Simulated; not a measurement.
All numbers below come from an electronic-structure code, DFT PBE, scalar-relativistic, plane waves, PAW. All cells share a 420 eV cutoff and Γ-centred k meshes spaced at most about 0.3 Å⁻¹ (about 0.25 or finer for metals, 2π included). No spin polarisation.

These are static total energies at zero pressure.

Compare these two cells of CaBe, each relaxed at this level.

A.

```yaml
crystal:
  lattice:
    - [5.00725, 0.00000, 0.00000]
    - [-2.50362, 4.33640, 0.00000]
    - [0.00000, 0.00000, 4.16824]
  atoms:
    - { symbol: Ca, position: [0.33333, 0.66667, 0.25000] }
    - { symbol: Ca, position: [0.66667, 0.33333, 0.75000] }
    - { symbol: Be, position: [0.00000, 0.00000, 0.00000] }
    - { symbol: Be, position: [0.00000, 0.00000, 0.50000] }
```

B.

```yaml
crystal:
  lattice:
    - [3.73745, 0.00000, 0.00000]
    - [-1.86873, 3.23673, 0.00000]
    - [0.00000, 0.00000, 8.48151]
  atoms:
    - { symbol: Ca, position: [0.00000, 0.00000, 0.00000] }
    - { symbol: Ca, position: [0.00000, 0.00000, 0.50000] }
    - { symbol: Be, position: [0.33333, 0.66667, 0.25000] }
    - { symbol: Be, position: [0.66667, 0.33333, 0.75000] }
```

Question: Which would you expect to be lower, and how large is the difference?

Answer: A is lower, by 0.54 eV/atom. A has space group P6_3/mmc (No. 194), 22.6 Å³/atom and no gap on its mesh; B has space group P6_3/mmc (No. 194), 25.7 Å³/atom and no gap. Counting all near atoms (those within 1.25 times the shortest distance at each site; a plus sign parts nearer from farther groups), A has Ca 6+6, Be 2 and B has Ca 6+6, Be 6+6. The denser one is the lower, and pressure would at first widen the difference. Even the lower one lies +0.22 eV/atom against the reference forms of the elements (uncorrected), so neither is stable at this level. In A, Ca is surrounded by 6 Be at 3.07 Å and 6 Ca at 3.56 Å; around Be lie 2 Be at 2.08 Å and 6 Ca at 3.07 Å. In B, around Ca lie 6 Be at 3.03 Å and 6 Ca at 3.74 Å; around Be lie 6 Ca at 3.03 Å and 6 Be at 3.74 Å. Origin: A, invented, then shaken at random and relaxed again; B, invented.

Cells relaxed within their symmetry can be saddle points.
